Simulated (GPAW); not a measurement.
# RhO2 (Fm-3m) in GPAW: further runs, part 2 of 3

GPAW 26.7.0. Earlier steps stand in the parts before.

## Step 4: Relaxation of cell and atoms, PBEsol

Contents of run.py:

```python
from ase import Atoms
from ase.filters import FrechetCellFilter
from ase.io import write
from ase.optimize import BFGS
from gpaw import GPAW, PW, setup_paths

setup_paths.insert(0, '.')

atoms = Atoms(['Rh', 'O', 'O'],
              cell=[[0.0, 2.39676113, 2.39676113],
                    [2.39676113, 0.0, 2.39676113],
                    [2.39676113, 2.39676113, 0.0]],
              scaled_positions=[[0.0, 0.0, 0.0],
                                [0.25, 0.25, 0.25],
                                [0.75, 0.75, 0.75]],
              pbc=True)

calc = GPAW(mode=PW(800),
            xc='PBEsol',
            kpts={'size': (10, 10, 10), 'gamma': True},
            occupations={'name': 'fermi-dirac', 'width': 0.05},
            nbands=26,
            convergence={'density': 1e-05, 'forces': 0.0001},
            maxiter=150,
            txt='gpaw.txt')
atoms.calc = calc
opt = BFGS(FrechetCellFilter(atoms), trajectory='relax.traj', logfile='-')
done = opt.run(fmax=0.02, steps=60)
calc.write('gs.gpw')
write('result.traj', atoms)
print('Converged:', done)
print('Cell:', atoms.cell.cellpar().round(4))
print('Volume:', round(atoms.get_volume(), 4))
print(atoms.get_scaled_positions().round(5))
```

Potentials or basis: PAW data sets generated in the run's folder for this functional, pw.

Run with:

```
> gpaw-setup -f PBEsol O Rh
> OMP_NUM_THREADS=1 python run.py
```

gpaw.txt:

```text
__  _  _
 | _ |_)|_||  |
 |__||  | ||/\| - 26.7.0

Input parameters:
  mode=PW(ecut=800.0),
  convergence={'density': 1e-05, 'forces': 0.0001},
  kpts=MonkhorstPack(size=(10, 10, 10), gamma=True),
  maxiter=150,
  nbands=26,
  occupations=Occupations(name='fermi-dirac', width=0.05),
  xc=XC(name='PBEsol')

Diagonalizing LCAO Hamiltonian
Converting LCAO to pw mode

                   O

           O

       Rh

Atoms  # Å, Bohr magnetons
|   | symbol |        x |        y |        z |    initial magnetic moments |
|---|--------|----------|----------|----------|-----------------------------|
| 0 |     Rh | 0.000000 | 0.000000 | 0.000000 | ( 0.0000,  0.0000,  0.0000) |
| 1 |      O | 1.198381 | 1.198381 | 1.198381 | ( 0.0000,  0.0000,  0.0000) |
| 2 |      O | 3.595142 | 3.595142 | 3.595142 | ( 0.0000,  0.0000,  0.0000) |

Unit cell  # Å
| periodic |        x |        y |        z |  lengths |    angles |
|----------|----------|----------|----------|----------|-----------|
|      yes | 0.000000 | 2.396761 | 2.396761 | 3.389532 | 60.000000 |
|      yes | 2.396761 | 0.000000 | 2.396761 | 3.389532 | 60.000000 |
|      yes | 2.396761 | 2.396761 | 0.000000 | 3.389532 | 60.000000 |

Number of symmetries: 48
Symmetry operations  # r_c * U_cc + t_c -> r_c
|    | kind |            matrix            |
|----|------|------------------------------|
|  0 |  σ   |  1, 0, 0,  1, 0,-1,  1,-1, 0 |
|  1 |  C2  |  1, 0, 0,  1,-1, 0,  1, 0,-1 |
|  2 |  E   |  1, 0, 0,  0, 1, 0,  0, 0, 1 |
|  3 |  σ   |  1, 0, 0,  0, 0, 1,  0, 1, 0 |
|  4 |  C4  |  1, 0,-1,  1, 0, 0,  1,-1, 0 |
|  5 |  S6  |  1, 0,-1,  1,-1, 0,  1, 0, 0 |
|  6 |  σ   |  1, 0,-1,  0, 1,-1,  0, 0,-1 |
|  7 |  C3  |  1, 0,-1,  0, 0,-1,  0, 1,-1 |
|  8 |  S6  |  1,-1, 0,  1, 0, 0,  1, 0,-1 |
|  9 |  C4  |  1,-1, 0,  1, 0,-1,  1, 0, 0 |
| 10 |  C3  |  1,-1, 0,  0,-1, 1,  0,-1, 0 |
| 11 |  σ   |  1,-1, 0,  0,-1, 0,  0,-1, 1 |
| 12 |  σ   |  0, 1, 0,  1, 0, 0,  0, 0, 1 |
| 13 |  C4  |  0, 1, 0,  0, 1,-1, -1, 1, 0 |
[... 228 lines left out ...]
Stress tensor  # eV/Ang^3
|         x |         y |         z |
|-----------|-----------|-----------|
| -0.088788 |  0.000000 |  0.000000 |
|  0.000000 | -0.088788 | -0.000000 |
|  0.000000 | -0.000000 | -0.088788 |

Forces  # eV/Ang
|        x |       y |        z |
|----------|---------|----------|
| -0.00000 | 0.00000 | -0.00000 |  # Rh   0
|  0.00000 | 0.00000 | -0.00000 |  # O    1
| -0.00000 | 0.00000 |  0.00000 |  # O    2

Interpolating wave functions to new cell

                   O

           O

       Rh

Atoms  # Å, Bohr magnetons
|   | symbol |         x |        y |         z |    initial magnetic moments |
|---|--------|-----------|----------|-----------|-----------------------------|
| 0 |     Rh | -0.000000 | 0.000000 | -0.000000 | ( 0.0000,  0.0000,  0.0000) |
| 1 |      O |  1.203040 | 1.203040 |  1.203040 | ( 0.0000,  0.0000,  0.0000) |
| 2 |      O |  3.609121 | 3.609121 |  3.609121 | ( 0.0000,  0.0000,  0.0000) |

Unit cell  # Å
| periodic |         x |        y |        z |  lengths |    angles |
|----------|-----------|----------|----------|----------|-----------|
|      yes | -0.000000 | 2.406080 | 2.406080 | 3.402712 | 60.000000 |
|      yes |  2.406080 | 0.000000 | 2.406080 | 3.402712 | 60.000000 |
|      yes |  2.406080 | 2.406080 | 0.000000 | 3.402712 | 60.000000 |

Number of symmetries: 48
Symmetry operations  # r_c * U_cc + t_c -> r_c
|    | kind |            matrix            |
|----|------|------------------------------|
|  0 |  σ   |  1, 0, 0,  1, 0,-1,  1,-1, 0 |
|  1 |  C2  |  1, 0, 0,  1,-1, 0,  1, 0,-1 |
|  2 |  E   |  1, 0, 0,  0, 1, 0,  0, 0, 1 |
|  3 |  σ   |  1, 0, 0,  0, 0, 1,  0, 1, 0 |
|  4 |  C4  |  1, 0,-1,  1, 0, 0,  1,-1, 0 |
|  5 |  S6  |  1, 0,-1,  1,-1, 0,  1, 0, 0 |
|  6 |  σ   |  1, 0,-1,  0, 1,-1,  0, 0,-1 |
|  7 |  C3  |  1, 0,-1,  0, 0,-1,  0, 1,-1 |
|  8 |  S6  |  1,-1, 0,  1, 0, 0,  1, 0,-1 |
|  9 |  C4  |  1,-1, 0,  1, 0,-1,  1, 0, 0 |
| 10 |  C3  |  1,-1, 0,  0,-1, 1,  0,-1, 0 |
| 11 |  σ   |  1,-1, 0,  0,-1, 0,  0,-1, 1 |
| 12 |  σ   |  0, 1, 0,  1, 0, 0,  0, 0, 1 |
| 13 |  C4  |  0, 1, 0,  0, 1,-1, -1, 1, 0 |
[... 227 lines left out ...]
Stress tensor  # eV/Ang^3
|         x |         y |         z |
|-----------|-----------|-----------|
| -0.064334 |  0.000000 |  0.000000 |
|  0.000000 | -0.064334 | -0.000000 |
|  0.000000 | -0.000000 | -0.064334 |

Forces  # eV/Ang
|        x |        y |        z |
|----------|----------|----------|
|  0.00000 |  0.00000 | -0.00000 |  # Rh   0
| -0.00000 | -0.00000 |  0.00000 |  # O    1
|  0.00000 | -0.00000 |  0.00000 |  # O    2

Interpolating wave functions to new cell

                   O

           O

       Rh

Atoms  # Å, Bohr magnetons
|   | symbol |        x |        y |        z |    initial magnetic moments |
|---|--------|----------|----------|----------|-----------------------------|
| 0 |     Rh | 0.000000 | 0.000000 | 0.000000 | ( 0.0000,  0.0000,  0.0000) |
| 1 |      O | 1.215930 | 1.215930 | 1.215930 | ( 0.0000,  0.0000,  0.0000) |
| 2 |      O | 3.647791 | 3.647791 | 3.647791 | ( 0.0000,  0.0000,  0.0000) |

Unit cell  # Å
| periodic |         x |        y |        z |  lengths |    angles |
|----------|-----------|----------|----------|----------|-----------|
|      yes | -0.000000 | 2.431861 | 2.431861 | 3.439170 | 60.000000 |
|      yes |  2.431861 | 0.000000 | 2.431861 | 3.439170 | 60.000000 |
|      yes |  2.431861 | 2.431861 | 0.000000 | 3.439170 | 60.000000 |

Number of symmetries: 48
Symmetry operations  # r_c * U_cc + t_c -> r_c
|    | kind |            matrix            |
|----|------|------------------------------|
|  0 |  σ   |  1, 0, 0,  1, 0,-1,  1,-1, 0 |
|  1 |  C2  |  1, 0, 0,  1,-1, 0,  1, 0,-1 |
|  2 |  E   |  1, 0, 0,  0, 1, 0,  0, 0, 1 |
|  3 |  σ   |  1, 0, 0,  0, 0, 1,  0, 1, 0 |
|  4 |  C4  |  1, 0,-1,  1, 0, 0,  1,-1, 0 |
|  5 |  S6  |  1, 0,-1,  1,-1, 0,  1, 0, 0 |
|  6 |  σ   |  1, 0,-1,  0, 1,-1,  0, 0,-1 |
|  7 |  C3  |  1, 0,-1,  0, 0,-1,  0, 1,-1 |
|  8 |  S6  |  1,-1, 0,  1, 0, 0,  1, 0,-1 |
|  9 |  C4  |  1,-1, 0,  1, 0,-1,  1, 0, 0 |
| 10 |  C3  |  1,-1, 0,  0,-1, 1,  0,-1, 0 |
| 11 |  σ   |  1,-1, 0,  0,-1, 0,  0,-1, 1 |
| 12 |  σ   |  0, 1, 0,  1, 0, 0,  0, 0, 1 |
| 13 |  C4  |  0, 1, 0,  0, 1,-1, -1, 1, 0 |
[... 228 lines left out ...]
Stress tensor  # eV/Ang^3
|         x |         y |         z |
|-----------|-----------|-----------|
| -0.003407 |  0.000000 |  0.000000 |
|  0.000000 | -0.003407 |  0.000000 |
|  0.000000 |  0.000000 | -0.003407 |

Forces  # eV/Ang
|        x |        y |       z |
|----------|----------|---------|
|  0.00000 | -0.00000 | 0.00000 |  # Rh   0
|  0.00000 |  0.00000 | 0.00000 |  # O    1
| -0.00000 |  0.00000 | 0.00000 |  # O    2

Interpolating wave functions to new cell

                   O

           O

       Rh

Atoms  # Å, Bohr magnetons
|   | symbol |        x |        y |        z |    initial magnetic moments |
|---|--------|----------|----------|----------|-----------------------------|
| 0 |     Rh | 0.000000 | 0.000000 | 0.000000 | ( 0.0000,  0.0000,  0.0000) |
| 1 |      O | 1.216680 | 1.216680 | 1.216680 | ( 0.0000,  0.0000,  0.0000) |
| 2 |      O | 3.650040 | 3.650040 | 3.650040 | ( 0.0000,  0.0000,  0.0000) |

Unit cell  # Å
| periodic |         x |         y |         z |  lengths |    angles |
|----------|-----------|-----------|-----------|----------|-----------|
|      yes | -0.000000 |  2.433360 |  2.433360 | 3.441291 | 60.000000 |
|      yes |  2.433360 | -0.000000 |  2.433360 | 3.441291 | 60.000000 |
|      yes |  2.433360 |  2.433360 | -0.000000 | 3.441291 | 60.000000 |

Number of symmetries: 48
Symmetry operations  # r_c * U_cc + t_c -> r_c
|    | kind |            matrix            |
|----|------|------------------------------|
|  0 |  σ   |  1, 0, 0,  1, 0,-1,  1,-1, 0 |
|  1 |  C2  |  1, 0, 0,  1,-1, 0,  1, 0,-1 |
|  2 |  E   |  1, 0, 0,  0, 1, 0,  0, 0, 1 |
|  3 |  σ   |  1, 0, 0,  0, 0, 1,  0, 1, 0 |
|  4 |  C4  |  1, 0,-1,  1, 0, 0,  1,-1, 0 |
|  5 |  S6  |  1, 0,-1,  1,-1, 0,  1, 0, 0 |
|  6 |  σ   |  1, 0,-1,  0, 1,-1,  0, 0,-1 |
|  7 |  C3  |  1, 0,-1,  0, 0,-1,  0, 1,-1 |
|  8 |  S6  |  1,-1, 0,  1, 0, 0,  1, 0,-1 |
|  9 |  C4  |  1,-1, 0,  1, 0,-1,  1, 0, 0 |
| 10 |  C3  |  1,-1, 0,  0,-1, 1,  0,-1, 0 |
| 11 |  σ   |  1,-1, 0,  0,-1, 0,  0,-1, 1 |
| 12 |  σ   |  0, 1, 0,  1, 0, 0,  0, 0, 1 |
| 13 |  C4  |  0, 1, 0,  0, 1,-1, -1, 1, 0 |
[... 226 lines left out ...]
Stress tensor  # eV/Ang^3
|         x |         y |         z |
|-----------|-----------|-----------|
| -0.000159 | -0.000000 | -0.000000 |
| -0.000000 | -0.000159 |  0.000000 |
| -0.000000 |  0.000000 | -0.000159 |

Forces  # eV/Ang
|        x |       y |       z |
|----------|---------|---------|
|  0.00000 | 0.00000 | 0.00000 |  # Rh   0
|  0.00000 | 0.00000 | 0.00000 |  # O    1
| -0.00000 | 0.00000 | 0.00000 |  # O    2

# Writing to gs.gpw (mode='')
```

Run time: 2.1 min. Hardware: 1 thread of Arm Neoverse V2, shared host; peak memory 0.26 GiB.

Results:

```
Free energy                            : -20.6771 eV
Relaxed volume                         : 9.61 Å³/atom
Relaxed cell                           : a = 3.441 Å, b = 3.441 Å, c = 3.441 Å, α = 60.00°, β = 60.00°, γ = 60.00°
Space group after relaxing (to 0.05 Å) : Fm-3m (No. 225)
Energy gained by relaxing              : 18.7 meV/atom
Ionic steps                            : 4
Pressure after relaxing                : 0.0 GPa
Band gap on the k mesh                 : none (metal or under the smearing width)
```

Step by step:
```
step  energy change (eV)  largest force (eV/Å)  pressure (GPa)  volume (Å³)
   1              0.0000                0.0000           14.23        27.54
   2             -0.0251                0.0000           10.31        27.86
   3             -0.0560                0.0000            0.55        28.76
   4             -0.0562                0.0000            0.03        28.82
```

Final structure:
```cif
data_structure
_symmetry_space_group_name_H-M 'P 1'
_symmetry_Int_Tables_number 1
_cell_length_a 3.4413
_cell_length_b 3.4413
_cell_length_c 3.4413
_cell_angle_alpha 60.000
_cell_angle_beta 60.000
_cell_angle_gamma 60.000
_cell_volume 28.82
loop_
_atom_site_label
_atom_site_type_symbol
_atom_site_fract_x
_atom_site_fract_y
_atom_site_fract_z
_atom_site_occupancy
Rh1 Rh 0.00000 0.00000 0.00000 1
O1 O 0.25000 0.25000 0.25000 1
O2 O 0.75000 0.75000 0.75000 1
```

Caveat: the real-space grid changes only in steps as the cell moves; an odd number of electrons without spin polarisation forces a metal; a magnetic or distorted state may lie lower.

(Continued in part 3 of 3.)
